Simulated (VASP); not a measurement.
Crystal: ZrBr3.

```
Zr Br
1.0
    -3.07503    3.07503    3.12179
     3.07503   -3.07503    3.12179
     3.07503    3.07503   -3.12179
Zr Br
1 3
Direct
  0.00000 0.00000 0.00000
  0.75000 0.25000 0.50000
  0.25000 0.75000 0.50000
  0.50000 0.50000 0.00000
```

The cell was built by a generator and needn't be a form met in nature.

| Property | Result |
| --- | --- |
| Program | VASP 6.6.1 |
| Task | relaxation of cell and atoms |
| Functional | PBE |
| Potentials or basis | VASP PAW PBE potentials, release 64 (Zr_sv, Br) |
| Cutoff | 520 eV |
| k mesh | 4 × 4 × 4 |
| Occupations | gaussian, width 0.15 eV |
| Spin | no spin polarisation |

At the start: pressure -6.0 GPa; volume 29.52 Å³/atom.

**Question.** How do energy, volume and symmetry change on relaxing?

**Answer.** Over 7 steps the energy falls by 263.8 meV/atom and the volume is 22.94 Å³/atom (-22.3 %); space group I4/mmm (No. 139, to 0.05 Å).

The path:
```csv
step,energy change (eV),largest force (eV/Å),pressure (GPa),volume (Å³)
1,0.0000,0.0000,-5.99,118.08
2,-0.6082,0.0000,-1.72,100.13
3,-0.6940,0.0000,1.37,93.57
4,-0.9831,0.0000,2.11,89.42
5,-1.0072,0.0000,3.28,87.27
6,-1.0455,0.0000,-1.46,93.89
7,-1.0553,0.0000,-0.12,91.75
```

Final structure:
```
CELL_PARAMETERS angstrom
-2.61932 2.61932 3.34309
2.61932 -2.61932 3.34309
2.61932 2.61932 -3.34309
ATOMIC_POSITIONS crystal
Zr 0.00000 0.00000 0.00000
Br 0.75000 0.25000 0.50000
Br 0.25000 0.75000 0.50000
Br 0.50000 0.50000 0.00000
```

Caveat: the k mesh is coarse (spacing up to 0.36 Å⁻¹), so the values aren't converged; the volume moved by over 15 % at a fixed basis, so the end points are rough; an odd number of electrons without spin polarisation forces a metal; a magnetic or distorted state may lie lower.

Time and hardware: the PBE cell relaxation behind this (4 atoms in its input) took 2 min of wall time on one MPI rank of Intel Xeon 6975P-C (Granite Rapids). Launch command: `mpirun -np 1 vasp_std > vasp.out`. The host was shared with other jobs, which can slow a run.
